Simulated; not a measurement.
## Kick test of a cell of Zn3CdS4

The cell was found from a proposed guess, not taken from experiment.

All numbers below come from DFT PBE, scalar-relativistic, plane waves, PAW. Settings: cutoff 420 eV, Γ-centred mesh 8×8×4 on the computed 8-atom cell, Gaussian smearing of 0.02 eV; no spin polarisation.

The cell below (8 atoms, space group P-4m2 (No. 115)) is relaxed within its symmetry.

```
CELL_PARAMETERS angstrom
3.91729 0.00000 0.00000
0.00000 3.91729 0.00000
0.00000 0.00000 11.21634
ATOMIC_POSITIONS crystal
Zn 0.50000 0.50000 0.73776
Zn 0.00000 0.00000 0.50000
Zn 0.50000 0.50000 0.26224
Cd 0.00000 0.00000 0.00000
S 0.50000 0.00000 0.85586
S 0.00000 0.50000 0.61883
S 0.00000 0.50000 0.14414
S 0.50000 0.00000 0.38117
```

For the test it was strained at random (σ = 1.5 % a component), the atoms were moved at random (σ = 0.10 Å), and all was relaxed again on a coarse 4×4×2 mesh (in the run’s order of axes) with 0.10 eV smearing, with no symmetry imposed.

Question: Is the structure stable against such a distortion?

Answer: It returns, within 1 meV/atom of the unmoved cell on that mesh and with the same symmetry when read at 0.1 Å. So it is stable against the distortions that fit this cell and that this random move excites. Modes that don't fit the cell aren't tested.

Wall times with 8 atoms in the input, where recorded: PBE single point, 7.2 s; PBE cell relaxation (2 runs), 86 s to 2.2 min each. They ran on one thread of Intel Xeon Platinum 8259CL (Skylake/Cascade Lake). This isn't a like-for-like benchmark. The hosts were shared, and the program was a development build.
